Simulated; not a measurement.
# TiSi: what a guessed cell relaxes into, part 2 of 2

Where does this trial cell of TiSi go when cell and atoms are let free?

DFT PBE, scalar-relativistic, plane waves, PAW. The steps go on from the part before.

### 4 Spin check on a coarse mesh

input.yaml

```yaml
crystal:
  lattice:
    - [3.4727044506, 0.0, 0.0]
    - [0.0, 3.4727044506, 0.0]
    - [0.0, 0.0, 23.8]
  atoms:
    - { symbol: Ti, position: [0.5, 0.5, 0.2941176471], spin: 1.0 }
    - { symbol: Si, position: [0.0, 0.0, 0.2941176471] }
  periodic: [true, true, false]
basis:
  ecutwfc: 420
kpoints:
  mp_grid: { grid: [6, 6, 1] }
hamiltonian:
  xc: pbe
scf:
  occupations: { method: gaussian, width: 0.1 }
  lower_state_search: "off"
output:
  forces: true
  stress: true
  eigenvalues: true
  populations: true
magnetization:
  spin_polarized: true
```

Run with:

```
$ dft run input.yaml --threads 1 --pin off --max-ram 2048MiB --backend cpu --events-out ev --progress --plain --runs-dir out
```

The program printed, shortened:

```text
[...]
SCF converged after 19 iterations
Magnetization: -0.0000 μB (8.0000 up, 8.0000 down)
Absolute magnetization: 0.0000 μB (∫|ρ↑−ρ↓|, with the PAW one-centre terms)
Spin contamination: 0.0000 ħ² per cell (⟨S²⟩ above its minimum at these occupations)
Per-site moments (μB) at R_I (Å): [(-1.3038070602389951e-6, 1.0129238072563351), (3.540136137019953e-7, 1.0129238072563351)]
Free energy (F): -3134.401513 eV
[...]
E sigma→0 (E₀):  -3134.397410 eV
Entropy (-TS):   -0.008206 eV (-4.103 meV/atom)
Fermi energy:    -4.049685 eV
[...]
--- Forces (eV/Å), atoms counted from 1 ---
  atom   1  Ti     0.00000000    -0.00000000     0.00000000
  atom   2  Si     0.00000000    -0.00000000     0.00000000
[...]
--- 2D stress c σ (N/m, compression-positive) ---
        0.017443       0.000000       0.000000
        0.000000       0.017443       0.000000
        0.000000       0.000000       0.000000
  P = ½ c Tr σ = 0.0174 N/m
--- Band table (eV; the first three rows and the last of 20) ---
  k-point 0 ↑: bands = ["-61.1615", "-37.9200", "-37.1704", "-37.1704", "-12.4890", "-5.6696", "-4.9718", "-3.9572", "-3.2623", "-3.0763", "-3.0763", "-1.4606", "-1.4606"]
[...]
--- Löwdin populations: 2 sites ---
  site symbol       q [e]    m [muB]
     0     Ti     11.2557    -0.0000
     1     Si      4.6542     0.0000
  spilling = 0.005631 (of n_electrons = 16.000000)
```

It took 12 s on 1 thread of Arm Neoverse V1, shared host; peak memory 0.47 GiB.

Site by site:

```csv
atom,Löwdin electrons
Ti1,11.26
Si2,4.65
```

The same cell is solved with trial moments on Ti. The largest site moment that stays is 0.00 μB and the cell's total 0.00 μB. The workflow keeps spin only above 0.25 μB on a site, so the next run goes without spin.

### 5 Full relaxation

The end of the coarse run is the new start.

input.yaml

```yaml
crystal:
  lattice:
    - [3.4727044506, 0.0, 0.0]
    - [0.0, 3.4727044506, 0.0]
    - [0.0, 0.0, 23.8]
  atoms:
    - { symbol: Ti, position: [0.5, 0.5, 0.2941176471] }
    - { symbol: Si, position: [0.0, 0.0, 0.2941176471] }
  periodic: [true, true, false]
basis:
  ecutwfc: 420
kpoints:
  mp_grid: { grid: [16, 16, 1] }
hamiltonian:
  xc: pbe
scf:
  occupations: { method: gaussian, width: 0.1 }
output:
  forces: true
  stress: true
  eigenvalues: true
relax:
  adjacent_minimum: "off"
  f_tol: 0.01
  max_steps: 80
  cell: { stress_2d_tol: 0.02 }
```

Run with:

```
$ dft run input.yaml --threads 1 --pin off --max-ram 2048MiB --backend cpu --events-out ev --progress --plain --runs-dir out
```

The program printed, shortened:

```text
Warning: RAYON_NUM_THREADS=1 ignored (pool sized by the plan → 1); use --threads N
[...]
[... 4 set-up lines as earlier in the session ...]
[...]
Crystal: 2 atoms, lattice volume = 287.020 Å³
Basis set: ecut = 420 eV, 5563 PW (Γ), exchange–correlation on 48×48×320 points (8 copies of the dense FFT grid, shifted against one another)
Bands: 12, of which v1, the nominal top of the filled ones, is band 8 counted from 1 (7 counted from 0)
[... 1 set-up line as earlier in the session ...]
Space group: P4/mmm (ITA 123), of the structure as read, at distance tolerance 6.6e-5 Å
k-points: 45 of 256
[...]
SCF iter   1: F=—  HF=-3134.415165 eV  |F-HF|=—  |Δ(HF+E_count)|=         —  Δρ=2.97e-3  dr2=3.77e-2  ethr=1.77e-3  ⟨swp⟩=9.2  Hψ=4582  notcnv=0
[...]
--- Forces (eV/Å), atoms counted from 1 ---
  atom   1  Ti     0.00000000     0.00000000     0.00000000
  atom   2  Si     0.00000000     0.00000000     0.00000000
[...]
--- 2D stress c σ (N/m, compression-positive) ---
       -0.016957       0.000000       0.000000
        0.000000      -0.016957       0.000000
        0.000000       0.000000       0.000000
  P = ½ c Tr σ = -0.0170 N/m
--- Band table (eV; the first three rows and the last of 45) ---
  k-point 0: bands = ["-61.1740", "-37.9068", "-37.1968", "-37.1968", "-12.5183", "-5.6814", "-5.0051", "-3.9559", "-3.2934", "-3.0834", "-3.0834", "-1.4863"]
[...]
--- Relaxed structure (2 steps of the walk, 2 accepted, 1 SCFs on fresh bases) ---
  F+E_penalty+E_count = -3134.40989827 eV   max|allowed force component| = 3.451e-31 eV/Å   (the final SCF, on the basis selected at the relaxed cell)
  cell:  # Å, volume = 286.8237 Å³
    - [3.471514937828632, 0.0, 0.0]
    - [0.0, 3.471514937828632, 0.0]
    - [0.0, 0.0, 23.8]
  atoms:
    - { symbol: Ti, position: [0.5, 0.5, 0.29411764710000005] }
    - { symbol: Si, position: [0.0, 0.0, 0.29411764710000005] }
```

It took 35 s on 1 thread of Arm Neoverse V1, shared host; peak memory 0.53 GiB.

Relaxation path:

```csv
step,energy from step 1 (eV/cell),largest force component (eV/Å),area (Å²)
1,0.0000,0.0000,12.060
2,0.0000,0.0000,12.051
3,0.0000,0.0000,12.051
```

Step 1 is the start. The plane-wave basis is chosen anew at step 3, where the geometry repeats and the energy can jump.

```csv
,before,after
a (Å),3.473,3.472
b (Å),3.473,3.472
γ (°),90.0,90.0
area (Å²/atom),6.03,6.03
thickness between outermost nuclei (Å),0.00,0.00
shortest distance (Å),2.456,2.455
layer group,p4/mmm (No. 61),p4/mmm (No. 61)
```

### 6 Summary of results

The summary covers parts 1 to 2. Changes of volume or cell count from the first structure of part 1.

| quantity | value |
| --- | --- |
| symmetry at the end (tolerance 0.05 Å) | layer group p4/mmm (No. 61) |
| relaxed cell | a = 3.472 Å, b = 3.472 Å, γ = 90.0° |
| area | 6.03 Å²/atom |
| thickness between outermost nuclei | 0.00 Å |
| energy over the elements | +0.53 eV/atom |
| gap on the mesh | none (metal) |

The layer group p4/mmm (No. 61) is kept, and the area per atom shrinks by 12.2 % from the first guess. The formation energy is positive, so the separate elements lie lower. No finished test with a distortion of lower symmetry is shown, so the end may be a saddle point. Other magnetic orders were not searched. The last relaxation has no spin, and with this many d or unpaired electrons a magnetic state may lie lower.
